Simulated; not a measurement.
# MoS2 sheet: levels of theory, part 2 of 2

The task, for MoS2 sheet: compare levels of theory; the runs are relaxing the atoms and single point.

DFT PBE+D3(BJ), scalar-relativistic, plane waves, PAW, and further levels as typed in the inputs. The steps go on from the part before.

## 3. Single point: LDA with spin-orbit coupling

It takes the final geometry of step 2.

Input file input.yaml:

```yaml
crystal:
  lattice:
    - [3.1916, 0.0, 0.0]
    - [-1.5958, 2.7640066787, 0.0]
    - [0.0, 0.0, 30.0600000012]
  atoms:
    - { symbol: S, position: [0.6666666667, 0.3333333333, 0.2997350787] }
    - { symbol: Mo, position: [0.3333333333, 0.6666666667, 0.3514637392] }
    - { symbol: S, position: [0.6666666667, 0.3333333333, 0.4031923996] }
  periodic: [true, true, false]
scf:
  occupations: { method: gaussian, width: 0.01 }
  n_extra_bands: 8
output:
  eigenvalues: true
  eigenstates:
    kpoints:
      - [0.333333, 0.333333, 0.0]
      - [0.0, 0.0, 0.0]
      - [0.166667, 0.166667, 0.0]
      - [0.175, 0.175, 0.0]
      - [0.183333, 0.183333, 0.0]
    top_band: c8
    e_range: [-2.5, 3]
kpoints:
  mp_grid: { grid: [12, 12, 1] }
hamiltonian:
  xc: lda
  pseudopotentials: { kind: paw_fr }
magnetization:
  noncollinear: true
  spin_orbit: true
```

Run with:

```
dft run input.yaml --threads 4 --pin off --max-ram 12288MiB --backend cpu --events-out ev --progress --plain --runs-dir out
```

The log of the run:

```text
Warning: RAYON_NUM_THREADS=4 ignored (pool sized by the plan → 4); use --threads N
scf.n_extra_bands = 8 over 26 filled bands (N_el = 26.0): the run solves 34 bands
Engine: dft, x86_64-unknown-linux-gnu
Pseudopotentials: kind: paw_fr
Pseudopotential: S, paw_fr, valence charge 6, recommended cutoff 420 eV (normal), S.paw#standard-fr
Pseudopotential: Mo, paw_fr, valence charge 14, recommended cutoff 420 eV (normal), Mo.paw#standard-fr
Functional definition: SPW92
  exchange = slater_x
  correlation = pw_c
non-collinear run that drives no moment, with spin-orbit: no starting moment large enough to seed its density (crystal.atoms[].spin), no starting occupations that ask for one, no magnetisation constraint and no magnetic field, so the semilocal B_xc is pinned to zero
Crystal: 3 atoms, lattice volume = 265.177 Å³
Basis set: ecut = 420 eV, 5273 PW (Γ)
Bands: 34, of which v1, the nominal top of the filled ones, is band 26 counted from 1 (25 counted from 0)
Symmetry: 12 space group operations + 12 with time reversal
Magnetic group: BNS 187.210 (UNI 1440), of the structure as read, at distance tolerance 6.4e-5 Å
k-points: 19 of 144 (time reversal used)
Projection manifold: j_resolved (fully-relativistic pseudo-atomic orbitals)
Non-local potential: S, projectors of the file, l = 0: 2, l = 1: 4, l = 2: 4
Non-local potential: Mo, projectors of the file, l = 0: 3, l = 1: 4, l = 2: 4, l = 3: 2
PAW form: soft (Blöchl's): semilocal exchange-correlation on the pseudo side does not see the compensation charge
PAW frozen core: S, regenerated for the run's functional, and the local potential with it (the file was generated under x = pbe(κ = 0.804, μ = 0.2195149727645171), c = pbe(β = 0.06672455060314922))
PAW frozen core: Mo, regenerated for the run's functional, and the local potential with it (the file was generated under x = pbe(κ = 0.804, μ = 0.2195149727645171), c = pbe(β = 0.06672455060314922))
PAW one-centre angular grid: S, 110 points (default); XC on 64 Gauss nodes
PAW one-centre angular grid: Mo, 590 points (default); XC on 64 Gauss nodes
Initial density: superposition of atomic densities (neutral atoms: chi_scale 0, normalization atom)
Initial wavefunctions: pseudopotential atomic-orbital guess
Functional: x = slater, c = lda
SCF iter   1: F=—  HF=-6587.394217 eV  |F-HF|=—  |Δ(HF+E_count)|=         —  Δρ=3.99e-2  dr2=6.40e0  dr2_m=0.00e0 (ungated)  ethr=3.10e-3  |M|=0.00e0 ∫|m|=0.00e0 μB  |m|>n=0.0e0 m-floor=0.0e0 τ_xc=0.0e0  β_m=0.30  ⟨swp⟩=19.7  Hψ=6089  notcnv=0
preconditioner: auto → none  [insulator: Δε(μ)=1.761 eV  Ē_g=8.841 eV  σ=0.010 eV  W_gap=1.00  n_scr=16 (ndim 8)  ℏωp=9.7 eV  f_vac=0.760  D(μ)=0.00/eV (n_scr^D=0)  ε∞_Penn≈2.2]
SCF iter   2: F=—  HF=-6586.427770 eV  |F-HF|=—  |Δ(HF+E_count)|=   9.66e-1  Δρ=2.01e-2  dr2=3.54e0  dr2_m=0.00e0 (ungated)  ethr=3.10e-3  |M|=0.00e0 ∫|m|=0.00e0 μB  |m|>n=0.0e0 m-floor=0.0e0 τ_xc=0.0e0  β_m=0.26  ⟨swp⟩=4.5  Hψ=1884  notcnv=0  defer=54
SCF iter   3: F=—  HF=-6585.954763 eV  |F-HF|=—  |Δ(HF+E_count)|=   4.73e-1  Δρ=1.30e-2  dr2=3.99e-1  dr2_m=0.00e0 (ungated)  ethr=3.10e-3  |M|=0.00e0 ∫|m|=0.00e0 μB  |m|>n=0.0e0 m-floor=0.0e0 τ_xc=0.0e0  β_m=0.30  ⟨swp⟩=4.3  Hψ=1549  notcnv=0  defer=48
SCF iter   4: F=—  HF=-6585.863075 eV  |F-HF|=—  |Δ(HF+E_count)|=   9.17e-2  Δρ=5.46e-3  dr2=3.73e-2  dr2_m=0.00e0 (ungated)  ethr=1.54e-3  |M|=0.00e0 ∫|m|=0.00e0 μB  |m|>n=0.0e0 m-floor=0.0e0 τ_xc=0.0e0  β_m=0.45  ⟨swp⟩=2.4  Hψ=1049  notcnv=0  defer=48
SCF iter   5: F=—  HF=-6585.853701 eV  |F-HF|=—  |Δ(HF+E_count)|=   9.37e-3  Δρ=1.22e-3  dr2=1.64e-3  dr2_m=0.00e0 (ungated)  ethr=1.44e-4  |M|=0.00e0 ∫|m|=0.00e0 μB  |m|>n=0.0e0 m-floor=0.0e0 τ_xc=0.0e0  β_m=0.46  ⟨swp⟩=3.3  Hψ=1342  notcnv=0  defer=48
SCF iter   6: F=—  HF=-6585.853440 eV  |F-HF|=—  |Δ(HF+E_count)|=   2.61e-4  Δρ=3.16e-4  dr2=1.37e-4  dr2_m=0.00e0 (ungated)  ethr=6.31e-6  |M|=0.00e0 ∫|m|=0.00e0 μB  |m|>n=0.0e0 m-floor=0.0e0 τ_xc=0.0e0  β_m=0.70  ⟨swp⟩=3.5  Hψ=1497  notcnv=0  defer=50
SCF iter   7: F=—  HF=-6585.853409 eV  |F-HF|=—  |Δ(HF+E_count)|=   3.08e-5  Δρ=6.43e-5  dr2=1.20e-5  dr2_m=0.00e0 (ungated)  ethr=5.27e-7  |M|=0.00e0 ∫|m|=0.00e0 μB  |m|>n=0.0e0 m-floor=0.0e0 τ_xc=0.0e0  β_m=0.69  ⟨swp⟩=3.6  Hψ=1348  notcnv=0  defer=48
SCF iter   8: F=—  HF=-6585.853409 eV  |F-HF|=—  |Δ(HF+E_count)|=   3.93e-8  Δρ=9.32e-6  dr2=1.99e-7  dr2_m=0.00e0 (ungated)  ethr=4.61e-8  |M|=0.00e0 ∫|m|=0.00e0 μB  |m|>n=0.0e0 m-floor=0.0e0 τ_xc=0.0e0  β_m=0.73  ⟨swp⟩=3.4  Hψ=1378  notcnv=0  defer=48
SCF iter   9: F=-6585.853409 eV  HF=-6585.853409 eV  |F-HF|=7.33e-9  |Δ(HF+E_count)|=   5.97e-8  Δρ=2.69e-6  dr2=1.82e-8  dr2_m=0.00e0 (ungated)  ethr=3.85e-10  |M|=0.00e0 ∫|m|=0.00e0 μB  |m|>n=0.0e0 m-floor=0.0e0 τ_xc=0.0e0  ⟨swp⟩=15.2  Hψ=2948  notcnv=0
SCF 1 converged in 9 iterations: F = -6585.853409 eV  dr2 = 1.82e-8
NSCF: frozen V_eff on 5 k-points
SCF converged after 9 iterations
Magnetization: |M| = 0.0000 μB,  M = (+0.0000, +0.0000, +0.0000) μB
Absolute magnetization: 0.0000 μB (∫|m|)
  site 0: m = (+0.0000, +0.0000, +0.0000) μB, |m| = 0.0000 μB  (R = 0.99 Å)
  site 1: m = (+0.0000, +0.0000, +0.0000) μB, |m| = 0.0000 μB  (R = 0.99 Å)
  site 2: m = (+0.0000, +0.0000, +0.0000) μB, |m| = 0.0000 μB  (R = 0.99 Å)
Free energy (F): -6585.853409 eV
Harris-Foulkes:  -6585.853409 eV  (|F-HF|=7.33e-9)
Internal energy: -6585.853409 eV  (E = F + TS)
E sigma→0 (E₀):  -6585.853409 eV
Fermi energy:    -5.365967 eV
--- Per-component energies (eV) ---
  E_band       = -581.468348
  E_kinetic    = 655.453004
  E_local      = -44041.285249  (includes V_loc(G=0)·N_el)
  E_nonlocal   = 205.692777
  E_hartree    = 21580.334415
  E_xc         = -374.996255
  E_vxc        = -404.220003  (∫ρ·V_xc dr)
  E_paw        = -4227.531184  (= ΣΔE_a)
  E_vpaw       = -157.777112  (= ΣTr[D̂ρ^β])
  E_aug_tail   = 0.000028  (compensation charges beyond the density's cutoff)
  E_ewald      = 19615.697544
  E_core_change = 0.781510  (= ΣΔE_core)
  E_smearing   = -0.000000  (= −TS)
  E_closure    = 0.000000  (closes the sum)
  Σ components = -6585.853409   (vs F -6585.853409, Δ=0.00e0)
--- Band table (eV; the first three rows and the last of 19) ---
  k-point 0: bands = ["-66.8914", "-66.8914", "-42.7115", "-42.7115", "-40.2389", "-40.2389", "-40.0890", "-40.0890", "-20.2037", "-20.2037", "-18.8616", "-18.8616", "-11.7769", "-11.7769", "-8.8677", "-8.8677", "-8.8030", "-8.8030", "-7.9086", "-7.9086", "-7.7628", "-7.7628", "-7.6768", "-7.6768", "-6.1447", "-6.1447", "-3.4893", "-3.4893", "-3.4076", "-3.4076", "-3.1606", "-3.1606", "-3.1596", "-3.1596"]
  k-point 1: bands = ["-66.8890", "-66.8890", "-42.7182", "-42.7182", "-40.2418", "-40.2418", "-40.1055", "-40.1055", "-20.1014", "-20.1014", "-18.8205", "-18.8205", "-11.6608", "-11.6608", "-9.0635", "-9.0635", "-8.7265", "-8.7265", "-8.4379", "-8.4379", "-7.8811", "-7.8811", "-7.3371", "-7.3371", "-6.1987", "-6.1987", "-3.5973", "-3.5973", "-3.4460", "-3.4460", "-3.2933", "-3.2933", "-3.2428", "-3.2428"]
  k-point 2: bands = ["-66.8823", "-66.8823", "-42.7370", "-42.7370", "-40.2534", "-40.2534", "-40.1458", "-40.1458", "-19.8107", "-19.8107", "-18.7038", "-18.7038", "-11.3701", "-11.3701", "-9.5747", "-9.5747", "-9.0893", "-9.0893", "-8.4292", "-8.4292", "-8.2594", "-8.2594", "-7.2207", "-7.2207", "-6.4412", "-6.4412", "-3.8906", "-3.8906", "-3.6554", "-3.6554", "-3.5506", "-3.5506", "-2.8464", "-2.8464"]
  k-point 18: bands = ["-66.8502", "-66.8502", "-42.8422", "-42.8190", "-40.3895", "-40.3413", "-40.2793", "-40.2640", "-18.1082", "-18.0434", "-17.9810", "-17.9770", "-11.5873", "-11.5802", "-10.7783", "-10.7418", "-10.2815", "-10.2211", "-9.6998", "-9.6836", "-9.0531", "-9.0016", "-8.2682", "-8.2441", "-6.2986", "-6.1485", "-4.5873", "-4.5842", "-3.1528", "-3.1211", "-2.7216", "-2.5803", "-1.4147", "-1.3315"]
```

It took 20 s on 4 threads of Intel Xeon Platinum 8375C at 2.90GHz (Ice Lake), shared host; peak memory 1.2 GiB.

## 4. Single point: r2SCAN with spin-orbit coupling

It takes the final geometry of step 2.

Edit input.yaml of step 3 so:

```diff
@@ -27,3 +27,3 @@
 hamiltonian:
-  xc: lda
+  xc: r2scan
   pseudopotentials: { kind: paw_fr }
```

Run with:

```
dft run input.yaml --threads 4 --pin off --max-ram 12288MiB --backend cpu --events-out ev --progress --plain --runs-dir out
```

The log of the run:

```text
Warning: RAYON_NUM_THREADS=4 ignored (pool sized by the plan → 4); use --threads N
scf.n_extra_bands = 8 over 26 filled bands (N_el = 26.0): the run solves 34 bands
[... 2 set-up lines as earlier in the session ...]
Pseudopotential: S, paw_fr, valence charge 6, recommended cutoff 500 eV (meta_gga), S.paw#standard-fr
Pseudopotential: Mo, paw_fr, valence charge 14, recommended cutoff 500 eV (meta_gga), Mo.paw#standard-fr
Functional definition: r2SCAN
  parameter k0 = 0.174
  parameter k1 = 0.065
  parameter a1 = 4.9479
  exchange = r2scan_x(k0 = k0, k1 = k1, a1 = a1)
  correlation = r2scan_c
non-collinear run that drives no moment, with spin-orbit: no starting moment large enough to seed its density (crystal.atoms[].spin), no starting occupations that ask for one, no magnetisation constraint and no magnetic field, so the semilocal B_xc is pinned to zero
Crystal: 3 atoms, lattice volume = 265.177 Å³
Basis set: ecut = 500 eV, 6703 PW (Γ), exchange–correlation on 96×96×900 points (64 copies of the dense FFT grid, shifted against one another)
Bands: 34, of which v1, the nominal top of the filled ones, is band 26 counted from 1 (25 counted from 0)
[... 1 set-up line as earlier in the session ...]
Magnetic group: BNS 187.210 (UNI 1440), of the structure as read, at distance tolerance 6.4e-5 Å
k-points: 19 of 144 (time reversal used)
Projection manifold: j_resolved (fully-relativistic pseudo-atomic orbitals)
[... 3 set-up lines as earlier in the session ...]
PAW frozen core: S, regenerated for the run's functional (the file was generated under x = pbe(κ = 0.804, μ = 0.2195149727645171), c = pbe(β = 0.06672455060314922))
PAW frozen core: Mo, regenerated for the run's functional (the file was generated under x = pbe(κ = 0.804, μ = 0.2195149727645171), c = pbe(β = 0.06672455060314922))
PAW one-centre angular grid: S, 302 points (default); XC on 160 Gauss nodes
PAW one-centre angular grid: Mo, 590 points (default); XC on 224 Gauss nodes
[... 2 set-up lines as earlier in the session ...]
Functional: x = r2scan, c = r2scan; τ floored in thin density (d = 2e-4 eV/Å³)
SCF iter   1: F=—  HF=-6777.107587 eV  |F-HF|=—  |Δ(HF+E_count)|=         —  Δρ=4.07e-2  dr2=6.98e0  dr2_τ=9.02e-2  dr2_m=0.00e0 (ungated)  ethr=3.10e-3  |M|=0.00e0 ∫|m|=0.00e0 μB  |m|>n=0.0e0 m-floor=0.0e0 τ_xc=0.0e0  β_m=0.30  ⟨swp⟩=20.5  Hψ=6150  notcnv=0
preconditioner: auto → none  [insulator: Δε(μ)=1.784 eV  Ē_g=9.325 eV  σ=0.010 eV  W_gap=1.00  n_scr=16 (ndim 8)  ℏωp=9.7 eV  f_vac=0.760  D(μ)=0.00/eV (n_scr^D=0)  ε∞_Penn≈2.1]
SCF iter   2: F=—  HF=-6776.232713 eV  |F-HF|=—  |Δ(HF+E_count)|=   8.75e-1  Δρ=1.91e-2  dr2=3.17e0  dr2_τ=1.33e-1  dr2_m=0.00e0 (ungated)  ethr=3.10e-3  |M|=0.00e0 ∫|m|=0.00e0 μB  |m|>n=0.0e0 m-floor=0.0e0 τ_xc=0.0e0  β_m=0.26  ⟨swp⟩=4.8  Hψ=1890  notcnv=0  defer=54
SCF iter   3: F=—  HF=-6775.813771 eV  |F-HF|=—  |Δ(HF+E_count)|=   4.19e-1  Δρ=1.30e-2  dr2=3.89e-1  dr2_τ=3.15e-3  dr2_m=0.00e0 (ungated)  ethr=3.10e-3  |M|=0.00e0 ∫|m|=0.00e0 μB  |m|>n=0.0e0 m-floor=0.0e0 τ_xc=0.0e0  β_m=0.32  ⟨swp⟩=4.3  Hψ=1555  notcnv=0  defer=50
SCF iter   4: F=—  HF=-6775.784029 eV  |F-HF|=—  |Δ(HF+E_count)|=   2.97e-2  Δρ=5.35e-3  dr2=3.79e-2  dr2_τ=7.70e-4  dr2_m=0.00e0 (ungated)  ethr=1.50e-3  |M|=0.00e0 ∫|m|=0.00e0 μB  |m|>n=0.0e0 m-floor=0.0e0 τ_xc=0.0e0  β_m=0.49  ⟨swp⟩=2.7  Hψ=1162  notcnv=0  defer=50
SCF iter   5: F=—  HF=-6775.793491 eV  |F-HF|=—  |Δ(HF+E_count)|=   9.46e-3  Δρ=1.64e-3  dr2=6.03e-3  dr2_τ=1.28e-4  dr2_m=0.00e0 (ungated)  ethr=1.46e-4  |M|=0.00e0 ∫|m|=0.00e0 μB  |m|>n=0.0e0 m-floor=0.0e0 τ_xc=0.0e0  β_m=0.47  ⟨swp⟩=3.5  Hψ=1548  notcnv=0  defer=50
SCF iter   6: F=—  HF=-6775.793798 eV  |F-HF|=—  |Δ(HF+E_count)|=   3.06e-4  Δρ=5.26e-4  dr2=7.38e-4  dr2_τ=6.60e-6  dr2_m=0.00e0 (ungated)  ethr=2.32e-5  |M|=0.00e0 ∫|m|=0.00e0 μB  |m|>n=0.0e0 m-floor=0.0e0 τ_xc=0.0e0  β_m=0.70  ⟨swp⟩=3.4  Hψ=1257  notcnv=0  defer=50
SCF iter   7: F=—  HF=-6775.793845 eV  |F-HF|=—  |Δ(HF+E_count)|=   4.74e-5  Δρ=9.17e-5  dr2=1.97e-5  dr2_τ=4.01e-7  dr2_m=0.00e0 (ungated)  ethr=2.84e-6  |M|=0.00e0 ∫|m|=0.00e0 μB  |m|>n=0.0e0 m-floor=0.0e0 τ_xc=0.0e0  β_m=0.76  ⟨swp⟩=3.0  Hψ=1249  notcnv=0  defer=50
SCF iter   8: F=—  HF=-6775.793858 eV  |F-HF|=—  |Δ(HF+E_count)|=   1.26e-5  Δρ=1.84e-5  dr2=4.89e-7  dr2_τ=5.03e-8  dr2_m=0.00e0 (ungated)  ethr=7.57e-8  |M|=0.00e0 ∫|m|=0.00e0 μB  |m|>n=0.0e0 m-floor=0.0e0 τ_xc=0.0e0  β_m=0.88  ⟨swp⟩=3.6  Hψ=1499  notcnv=0  defer=50
SCF iter   9: F=—  HF=-6775.793858 eV  |F-HF|=—  |Δ(HF+E_count)|=   6.58e-8  Δρ=6.00e-6  dr2=2.04e-7  dr2_τ=2.80e-9  dr2_m=0.00e0 (ungated)  ethr=3.85e-10  |M|=0.00e0 ∫|m|=0.00e0 μB  |m|>n=0.0e0 m-floor=0.0e0 τ_xc=0.0e0  β_m=0.84  ⟨swp⟩=16.6  Hψ=3326  notcnv=0
SCF iter  10: F=-6775.793858 eV  HF=-6775.793858 eV  |F-HF|=1.46e-8  |Δ(HF+E_count)|=   2.73e-8  Δρ=1.68e-6  dr2=1.66e-8  dr2_τ=2.25e-11  dr2_m=0.00e0 (ungated)  ethr=3.85e-10  |M|=0.00e0 ∫|m|=0.00e0 μB  |m|>n=0.0e0 m-floor=0.0e0 τ_xc=0.0e0  ⟨swp⟩=2.2  Hψ=1221  notcnv=0
SCF 1 converged in 10 iterations: F = -6775.793858 eV  dr2 = 1.66e-8
NSCF: frozen V_eff on 5 k-points
SCF converged after 10 iterations
Magnetization: |M| = 0.0000 μB,  M = (+0.0000, +0.0000, +0.0000) μB
Absolute magnetization: 0.0000 μB (∫|m|)
  site 0: m = (+0.0000, +0.0000, +0.0000) μB, |m| = 0.0000 μB  (R = 0.99 Å)
  site 1: m = (+0.0000, +0.0000, +0.0000) μB, |m| = 0.0000 μB  (R = 0.99 Å)
  site 2: m = (+0.0000, +0.0000, +0.0000) μB, |m| = 0.0000 μB  (R = 0.99 Å)
Free energy (F): -6775.793858 eV
Harris-Foulkes:  -6775.793858 eV  (|F-HF|=1.46e-8)
Internal energy: -6775.793858 eV  (E = F + TS)
E sigma→0 (E₀):  -6775.793858 eV
Fermi energy:    -5.276606 eV
--- Per-component energies (eV) ---
  E_band       = -597.913861
  E_kinetic    = 653.591204
  E_local      = -44026.603605  (includes V_loc(G=0)·N_el)
  E_nonlocal   = 197.949428
  E_hartree    = 21575.297013
  E_xc         = -362.069762
  E_vxc        = -445.487839  (∫ρ·V_xc dr)
  E_paw        = -4429.215350  (= ΣΔE_a)
  E_vpaw       = -153.923099  (= ΣTr[D̂ρ^β])
  E_aug_tail   = 0.000009  (compensation charges beyond the density's cutoff)
  E_vtau       = 25.976685  (kinetic-family band-sum trace: ∫τ·v_τ [+ j·A + Jᵃ·Aᵃ] dr)
  E_ewald      = 19615.697544
  E_core_change = -0.440339  (= ΣΔE_core)
  E_smearing   = -0.000000  (= −TS)
  E_closure    = -0.000000  (closes the sum)
  Σ components = -6775.793858   (vs F -6775.793858, Δ=0.00e0)
--- Band table (eV; the first three rows and the last of 19) ---
  k-point 0: bands = ["-68.9913", "-68.9913", "-43.9574", "-43.9574", "-41.5524", "-41.5524", "-41.4086", "-41.4086", "-20.9191", "-20.9191", "-19.5263", "-19.5263", "-11.9846", "-11.9846", "-8.9951", "-8.9951", "-8.9321", "-8.9321", "-8.0040", "-8.0040", "-7.8601", "-7.8601", "-7.7768", "-7.7768", "-6.0972", "-6.0972", "-3.2892", "-3.2892", "-3.2108", "-3.2108", "-2.9912", "-2.9912", "-2.9846", "-2.9846"]
  k-point 1: bands = ["-68.9886", "-68.9886", "-43.9645", "-43.9645", "-41.5553", "-41.5553", "-41.4258", "-41.4258", "-20.8136", "-20.8136", "-19.4848", "-19.4848", "-11.8656", "-11.8656", "-9.1940", "-9.1940", "-8.8532", "-8.8532", "-8.5545", "-8.5545", "-7.9845", "-7.9845", "-7.4277", "-7.4277", "-6.1589", "-6.1589", "-3.3711", "-3.3711", "-3.2530", "-3.2530", "-3.1179", "-3.1179", "-3.0437", "-3.0437"]
  k-point 2: bands = ["-68.9813", "-68.9813", "-43.9844", "-43.9844", "-41.5678", "-41.5678", "-41.4672", "-41.4672", "-20.5143", "-20.5143", "-19.3672", "-19.3672", "-11.5681", "-11.5681", "-9.7147", "-9.7147", "-9.2286", "-9.2286", "-8.5518", "-8.5518", "-8.3758", "-8.3758", "-7.3148", "-7.3148", "-6.4178", "-6.4178", "-3.6815", "-3.6815", "-3.4053", "-3.4053", "-3.3621", "-3.3621", "-2.6294", "-2.6294"]
  k-point 18: bands = ["-68.9465", "-68.9465", "-44.0968", "-44.0716", "-41.7230", "-41.6719", "-41.5915", "-41.5755", "-18.7732", "-18.7097", "-18.6474", "-18.6435", "-11.7740", "-11.7677", "-10.9482", "-10.9129", "-10.4010", "-10.3422", "-9.8948", "-9.8791", "-9.1754", "-9.1258", "-8.4323", "-8.4090", "-6.2721", "-6.1202", "-4.4560", "-4.4528", "-2.8750", "-2.8436", "-2.4983", "-2.3527", "-1.0660", "-0.9799"]
  the weakly bound empty levels are not read free of the cell's end (spinor_tau)
```

It took 42 s on 4 threads of Intel Xeon Platinum 8375C at 2.90GHz (Ice Lake), shared host; peak memory 1.9 GiB.

## 5. The runs side by side

This closing draws on all 2 parts.

```
step                            level  energy (eV)  gap on the mesh (eV)   time
   2                       PBE+D3(BJ)    -6763.751                  1.57  9.8 s
   3     LDA with spin-orbit coupling    -6585.853                  1.56   20 s
   4  r2SCAN with spin-orbit coupling    -6775.794                  1.64   42 s
```

Totals of different systems or levels have different zeros; only balanced differences at one level mean anything.

In words: The gap on the mesh runs from 1.56 eV with LDA with spin-orbit coupling to 1.64 eV with r2SCAN with spin-orbit coupling.

These are semilocal Kohn-Sham gaps, which aren't the measured quantity. Such gaps usually fall short of the measured ones.
